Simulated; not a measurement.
Input

```yaml
crystal:
  lattice:
    - [0.0, 1.9705765473, 1.9705765473]
    - [1.9705765473, 0.0, 1.9705765473]
    - [1.9705765473, 1.9705765473, 0.0]
  atoms:
    - { symbol: Pt, position: [0.0, 0.0, 0.0] }
hamiltonian:
  xc: r2scan
  pseudopotentials:
    kind: paw
    paw:
      Pt: "pseudopotentials/Pt.paw"
basis:
  ecutwfc: 800
  fft_grid_basis: typed
kpoints:
  mp_grid: { grid: [14, 14, 14], shift: [0, 0, 0] }
magnetization:
  spin_polarized: false
scf:
  occupations: { method: fermi_dirac, width: 0.1 }
  lower_state_search: "off"
output:
  stress: true
  write_density: true
  write_potential: true
  elf: true
  volumetric_format: npy
```

Output

```
Engine: dft, aarch64-unknown-linux-gnu
Pseudopotentials: kind: paw
Pseudopotential: Pt, paw, valence charge 18, recommended cutoff 500 eV (meta_gga) 
Functional definition: r2SCAN
  parameter k0 = 0.174
  parameter k1 = 0.065
  parameter a1 = 4.9479
  exchange = r2scan_x(k0 = k0, k1 = k1, a1 = a1)
  correlation = r2scan_c
Crystal: 1 atoms, lattice volume = 15.304 Å³
Basis set: ecut = 800 eV, 749 PW (Γ), exchange–correlation on 108×108×108 points (64 copies of the dense FFT grid, shifted against one another)
Bands: 13, of which v1, the nominal top of the filled ones, is band 9 counted from 1 (8 counted from 0)
Symmetry: 48 space group operations
Space group: Fm-3m (ITA 225), of the structure as read, at distance tolerance 2.5e-5 Å
k-points: 104 of 2744
Non-local potential: Pt, projectors of the file, l = 0: 3, l = 1: 2, l = 2: 2, l = 3: 1
PAW form: soft (Blöchl's): semilocal exchange-correlation on the pseudo side does not see the compensation charge
PAW frozen core: Pt, regenerated for the run's functional (the file was generated under x = pbe(κ = 0.804, μ = 0.2195149727645171), c = pbe(β = 0.06672455060314922))
PAW one-centre angular grid: Pt, 590 points (default); XC on 160 Gauss nodes
Initial density: superposition of atomic densities (neutral atoms: chi_scale 0, normalization atom), corrected by the library's trained network
Initial wavefunctions: pseudopotential atomic-orbital guess
Functional: x = r2scan, c = r2scan; τ floored in thin density (d = 2e-4 eV/Å³)
SCF iter   1: F=-12536.813771 eV  HF=-12536.819126 eV  |F-HF|=5.35e-3  |Δ(HF+E_count)|=         —  Δρ=1.41e-2  dr2=2.20e-2  dr2_τ=9.54e-3  ethr=1.77e-3  ⟨swp⟩=5.0  Hψ=7799  notcnv=0
SCF iter   2: F=-12536.822511 eV  HF=-12536.823316 eV  |F-HF|=8.04e-4  |Δ(HF+E_count)|=   4.19e-3  Δρ=6.73e-3  dr2=4.20e-3  dr2_τ=6.80e-4  ethr=1.22e-4  ⟨swp⟩=2.0  Hψ=2849  notcnv=0
SCF iter   3: F=-12536.823707 eV  HF=-12536.823682 eV  |F-HF|=2.53e-5  |Δ(HF+E_count)|=   3.66e-4  Δρ=1.20e-3  dr2=1.31e-4  dr2_τ=8.60e-6  ethr=2.33e-5  ⟨swp⟩=2.1  Hψ=2204  notcnv=0
SCF iter   4: F=-12536.823731 eV  HF=-12536.823734 eV  |F-HF|=3.32e-6  |Δ(HF+E_count)|=   5.21e-5  Δρ=2.21e-4  dr2=5.88e-6  dr2_τ=7.02e-7  ethr=7.26e-7  ⟨swp⟩=2.0  Hψ=2289  notcnv=0
SCF iter   5: F=-12536.823728 eV  HF=-12536.823728 eV  |F-HF|=6.12e-8  |Δ(HF+E_count)|=   6.03e-6  Δρ=3.95e-5  dr2=1.23e-7  dr2_τ=1.66e-8  ethr=3.27e-8  ⟨swp⟩=2.8  Hψ=2312  notcnv=0
SCF iter   6: F=-12536.823728 eV  HF=-12536.823728 eV  |F-HF|=1.31e-8  |Δ(HF+E_count)|=   8.97e-8  Δρ=1.88e-5  dr2=2.70e-8  dr2_τ=2.51e-9  ethr=5.56e-10  ⟨swp⟩=8.0  Hψ=8355  notcnv=0
SCF 1 converged in 6 iterations: F = -12536.823728 eV  dr2 = 2.70e-8
SCF converged after 6 iterations
Free energy (F): -12536.823728 eV
Harris-Foulkes:  -12536.823728 eV  (|F-HF|=1.31e-8)
Internal energy: -12536.773513 eV  (E = F + TS)
E sigma→0 (E₀):  -12536.798620 eV
Entropy (-TS):   -0.050215 eV (-50.215 meV/atom)
Fermi energy:    22.676408 eV
--- Per-component energies (eV) ---
  E_band       = -153.915175
  E_kinetic    = 637.876823
  E_local      = -1485.179065  (includes V_loc(G=0)·N_el)
  E_nonlocal   = 202.051835
  E_hartree    = 552.524038
  E_xc         = -250.189291
  E_vxc        = -337.631880  (∫ρ·V_xc dr)
  E_paw        = -9479.876712  (= ΣΔE_a)
  E_vpaw       = -297.653709  (= ΣTr[D̂ρ^β])
  E_aug_tail   = 0.000029  (compensation charges beyond the density's cutoff)
  E_vtau       = 21.567346  (kinetic-family band-sum trace: ∫τ·v_τ [+ j·A + Jᵃ·Aᵃ] dr)
  E_ewald      = -2713.749674
  E_core_change = -0.231494  (= ΣΔE_core)
  E_smearing   = -0.050215  (= −TS)
  E_closure    = 0.000000  (closes the sum)
  Σ components = -12536.823728   (vs F -12536.823728, Δ=0.00e0)
--- Stress (GPa, compression-positive) ---
       -0.012704       0.000000      -0.000000
        0.000000      -0.012704      -0.000000
        0.000000      -0.000000      -0.012704
  P = ⅓ Tr σ = -0.0127 GPa (-0.127 kbar)
--- Band table (eV; the first three rows and the last of 104) ---
  k-point 0: bands = ["-77.8226", "-31.2044", "-31.2044", "-31.2044", "12.3731", "18.8501", "18.8501", "18.8501", "20.9626", "20.9626", "38.0656", "43.1432", "43.1432"]
  k-point 1: bands = ["-77.8208", "-31.2289", "-31.2079", "-31.2079", "12.5845", "18.7596", "18.9324", "18.9324", "20.9190", "20.9190", "38.3816", "42.1269", "43.4563"]
  k-point 2: bands = ["-77.8159", "-31.2973", "-31.2178", "-31.2178", "13.1840", "18.5556", "19.1219", "19.1219", "20.8583", "20.8583", "39.1633", "40.1584", "44.3453"]
  k-point 103: bands = ["-77.7756", "-31.5564", "-31.4951", "-31.3901", "16.8762", "17.5350", "18.7112", "20.7578", "23.1935", "30.1854", "30.3572", "32.1995", "35.2460"]
```

Launched by

```sh
dft run input.yaml --threads 2 --pin off --max-ram 5120MiB --backend cpu --events-out ev --progress --plain --runs-dir out
```

On 2 threads of Arm Neoverse V2 (shared host) this took about 3 s of wall time and 5.8 s of CPU time, with 0.4 GiB at the peak.
